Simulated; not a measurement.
Input of a run:

input.yaml

```yaml
crystal:
  lattice:
    - [0.0, 3.10979757, 3.10979757]
    - [3.10979757, 0.0, 3.10979757]
    - [3.10979757, 3.10979757, 0.0]
  atoms:
    - { symbol: Co, position: [0.0, 0.0, 0.0], spin: 2.0 }
    - { symbol: Co, position: [0.5, 0.5, 0.5], spin: -2.0 }
    - { symbol: S, position: [0.25, 0.25, 0.25] }
    - { symbol: S, position: [0.75, 0.75, 0.75] }
hamiltonian:
  xc: lda
  pseudopotentials: { kind: paw }
  hubbard: { sites: [{ species: Co, l: d, u_eff: 5.0 }] }
magnetization:
  spin_polarized: true
kpoints:
  mp_grid: { grid: [5, 5, 5] }
scf:
  occupations: { method: gaussian, width: 0.05 }
output:
  forces: true
  stress: true
  eigenvalues: true
```

Potentials or basis: built-in PAW.

Command:

```bash
$ dft run input.yaml --threads 2 --pin off --max-ram 5632MiB --backend cpu --events-out ev --progress --plain --runs-dir out
```

Question: Estimate the site moments.

Answer: Co +2.35, -2.35; S -0.00, +0.00 μB.

Question: Predict the pressure.

Answer: -11.1 GPa.

Question: What does it give for the absolute moment?

Answer: 5.02 μB per cell.

Question: Estimate the net moment.

Answer: 0.00 μB per cell.

Eigenvalues of the final occupation matrices:
```
  site  spin  trace               eigenvalues
site 1     1   4.96  0.99 0.99 0.99 0.99 0.99
site 1     2   2.60  0.22 0.22 0.22 0.98 0.98
site 2     1   2.60  0.22 0.22 0.22 0.98 0.98
site 2     2   4.96  0.99 0.99 0.99 0.99 0.99
```

Caveat: the magnetic or orbital state may not be the lowest; odd divisions of the mesh miss points on the zone boundary, where band edges often lie, so the gap on the mesh can be too wide; the PAW data sets come from PBE, with cores solved anew for the run's functional, which leaves a small shift of forces and pressure. The state reached can hang on the start; a lower one may exist.

The LDA+U single point behind this (4 atoms in its input) took 8.7 s of wall time on 2 threads of Intel Xeon at 2.7 GHz, with a peak memory of 0.54 GiB. The host was shared with other jobs. The program was a development build.
